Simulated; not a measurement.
LiAlO2 as one 4-atom ordering (R-3m) on the rocksalt lattice, relaxed with r2SCAN: space group R-3m (No. 166), trigonal; conventional cell a = 2.797 Å, c = 14.161 Å, 7.99 Å³ an atom. Around Li lie 6 O at 2.10 Å; around Al lie 6 O at 1.91 Å; around O lie 3 Al at 1.91 Å and 3 Li at 2.10 Å. The primitive cell holds 4 atoms in 31.97 Å³. The calculation is spin-unpolarised, and the structure need not be a phase that has been made.

Computed values: HSE06 (8×8×8) gives a least gap of 8.42 eV and a least direct gap of 8.53 eV. PBEsol's static dielectric constant, on its own cell and averaged over directions, is 11.6.

(1) What is the density?

(2) At what wavelength does absorption set in by HSE06, excitons left aside?

(3) As a gate dielectric 4 nm thick, what equivalent oxide thickness and capacitance would it have, with 3.9 for amorphous SiO₂?

## Answers

(1) The cell holds 1 Li, 1 Al, 2 O: M = 1×6.940 + 1×26.982 + 2×15.999 = 65.92 u in V = 31.97 Å³. ρ = 1.66054 × M/V = 1.66054 × 65.92/31.97 = 3.424 g/cm³, for the static r2SCAN lattice.

(2) λ = 1239.84 eV nm/E: 147 nm for the least gap, where it needs phonons and is weak, and 145 nm for direct transitions. That lies in the ultraviolet, so by this gap the crystal is transparent to visible light.

(3) EOT = t × 3.9/κ = 4 × 3.9/11.6 = 1.34 nm; C/A = ε₀κ/t = 8.854 × 11.6/4 = 25.7 fF/µm². This takes the ideal crystal's mean κ, without interface layers; the tensor is anisotropic (10.0, 12.4, 12.4), so an oriented film differs.

Time and hardware: 7 timed runs behind this needed 3.4 s to 4 min of wall time each (median 36 s), on 2 threads of Arm Neoverse N1. Of these: PBE band structure (4 atoms), 4.2 s; PBEsol relaxation (4 atoms), 21 s; r2SCAN relaxation (4 atoms), 36 s; PBE relaxation (4 atoms), 39 s; PBEsol phonon run, 1.7 min; HSE06 single point (4 atoms), 4 min. This isn't a like-for-like benchmark. The hosts were shared, so the times are rough. The program was a development build.
